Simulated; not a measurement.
# 4 guesses for Al3Cu and where they end

Theory: DFT PBE, scalar-relativistic, plane waves, PAW. Settings: cutoff 420 eV, Γ-centred meshes spaced at most about 0.3 Å⁻¹, and about 0.25 Å⁻¹ or finer for metals (2π included), Gaussian smearing. No spin polarisation in the final relaxations.

Each guess was relaxed in cell and atoms at zero pressure, within the symmetry of its start. All energies are static (0 K, no zero-point motion). Coordination counts all near atoms (those within 1.25 times the shortest distance at each site). For orderings, «n of Z unlike» gives the unlike atoms among the Z nearest shared sites at the start, averaged over those sites.

```json
{"guess": "1", "made from": "Al/Cu on fcc sites, 3.0 of 12 unlike", "start group": "R-3m", "V start (Å³/atom)": "14.9", "end group": "R-3m", "V end (Å³/atom)": "15.2", "coordination at the end": "Al 12, Cu 12", "gap on mesh (eV)": "0", "E over the lowest end (meV/atom)": "0"}
{"guess": "2", "made from": "Al/Cu on fcc sites, 6.0 of 12 unlike", "start group": "I4/mmm", "V start (Å³/atom)": "14.9", "end group": "I4/mmm (TiAl3 (D0_22))", "V end (Å³/atom)": "15.2", "coordination at the end": "Al 12, Cu 12", "gap on mesh (eV)": "0", "E over the lowest end (meV/atom)": "15"}
{"guess": "3", "made from": "Al/Cu on hcp sites, 3.0 of 12 unlike", "start group": "P-6m2", "V start (Å³/atom)": "14.9", "end group": "P-6m2", "V end (Å³/atom)": "15.2", "coordination at the end": "Al 12, Cu 12", "gap on mesh (eV)": "0", "E over the lowest end (meV/atom)": "36"}
{"guess": "4", "made from": "Al/Cu on fcc sites, 5.0 of 12 unlike", "start group": "Cmmm", "V start (Å³/atom)": "14.9", "end group": "?", "V end (Å³/atom)": "?", "coordination at the end": "?", "gap on mesh (eV)": "?", "E over the lowest end (meV/atom)": "?"}
```

Guess 4 as it starts:

```xyz
4
Lattice="2.7626 -3.9070 0.0000 2.7626 3.9070 0.0000 0.0000 0.0000 2.7626" Properties=species:S:1:pos:R:3 pbc="T T T"
Al    1.3813    1.9535    0.0000
Al    1.3813   -1.9535    0.0000
Al    2.7626    0.0000    1.3813
Cu    0.0000    0.0000    1.3813
```

Question: Predict the end of this guess and its energy over the lowest end.

Answer: It ends in Al and Cu ordered on fcc sites, space group Cmmm (No. 65), with a = 5.490 Å, b = 7.793 Å, c = 2.827 Å, 15.1 Å³/atom and no gap; its coordination is Al 12, Cu 12. It lies 8 meV/atom over the lowest end, within the noise of guess 1 and within the noise of guess 2. Counting all near atoms, this end and the lowest (guess 1) both have Al 12, Cu 12.

Space group Cmmm (No. 65). a = 5.490 Å, b = 7.793 Å, c = 2.827 Å, α = 90.00°, β = 90.00°, γ = 90.00°
| atom | site | symmetry | x | y | z |
| --- | --- | --- | --- | --- | --- |
| Al | 4e | ..2/m | 0.2500 | 0.2500 | 0.0000 |
| Al | 2c | mmm | 0.5000 | 0.0000 | 0.5000 |
| Cu | 2d | mmm | 0.0000 | 0.0000 | 0.5000 |

The zero of energy is the elements' standard structures at the same level; no fitted shifts are applied.

Question: Is the lowest end bound against the elements?

Answer: Yes: its formation energy is −0.05 eV/atom. It lies below the elements, which doesn't yet make it stable against other compounds or structures.

The k mesh leaves some 4 meV/atom of noise in the energy of each metallic cell. With atoms moved at random, R-3m came back. Other cells relaxed within their symmetry can be saddle points. A lower structure may well exist outside this small set. Some candidate types were left out of the draw beforehand, so a known form may be missing.

Time and hardware: 4 of the runs behind this (PBE cell relaxation; inputs of 4 atoms) needed 49 to 96 s of wall time each, on one thread of Intel Xeon Platinum 8488C (Sapphire Rapids). Launch command: `dft run input.yaml --threads 1 --pin off --max-ram 2560MiB --backend cpu --events-out ev --progress --plain --runs-dir out`. The hosts were shared with other jobs. The program was a development build.
